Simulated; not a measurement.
# How far is this In₂SbAs from the hull?

Theory: DFT PBE, scalar-relativistic, plane waves, PAW. Settings: cutoff 420 eV, Γ-centred meshes spaced at most about 0.3 Å⁻¹, and about 0.25 Å⁻¹ or finer for metals (2π included), Gaussian smearing. No spin polarisation.

The zero of energy is the elements' standard structures at the same level; no fitted shifts are applied.

These are static total energies at zero pressure. These runs have no spin–orbit coupling, which can matter for Sb. The reference form of As is held partly by dispersion forces, which this level lacks.

The competitors are the elements and 9 reference phases of this chemical system (from databases or known types, among them In2Sb, In2SbAs, In3As, In3Sb, In5Sb3, InAs, InSb, InSb3), relaxed at the same level; other known phases may be missing.

The candidate was reached from: As/Sb ordered on a cell of InSb.

```cif
data_structure
_symmetry_space_group_name_H-M 'Amm2'
_symmetry_Int_Tables_number 38
_cell_length_a 2.9709
_cell_length_b 11.1616
_cell_length_c 6.5295
_cell_angle_alpha 90.000
_cell_angle_beta 90.000
_cell_angle_gamma 90.000
_cell_volume 216.52
loop_
_atom_site_label
_atom_site_type_symbol
_atom_site_symmetry_multiplicity
_atom_site_Wyckoff_symbol
_atom_site_fract_x
_atom_site_fract_y
_atom_site_fract_z
_atom_site_occupancy
In1 In 4 d 0.00000 0.77657 0.28702 1
Sb1 Sb 2 a 0.00000 0.00000 0.62681 1
As1 As 2 a 0.00000 0.00000 0.04915 1
```

Problem. Where does it stand against these competitors?

Solution. Not stable. Its formation energy is 0.093 eV/atom. The lowest competing mixture at this composition is this:

```tsv
phase	space group	source	share of atoms	ΔE_f (eV/atom)
InAs	F-43m (No. 216)	COD	0.5000	-0.244
InSb	F-43m (No. 216)	COD	0.5000	-0.128
```

The mixture lies at -0.186 eV/atom, and the candidate lies 0.28 eV/atom above it. The candidate matches no cell in the subsets of the Crystallography Open Database and the Materials Project at hand. The margin is far too high for a likely synthesis. It holds Sb–Sb chains (shortest 2.97 Å).
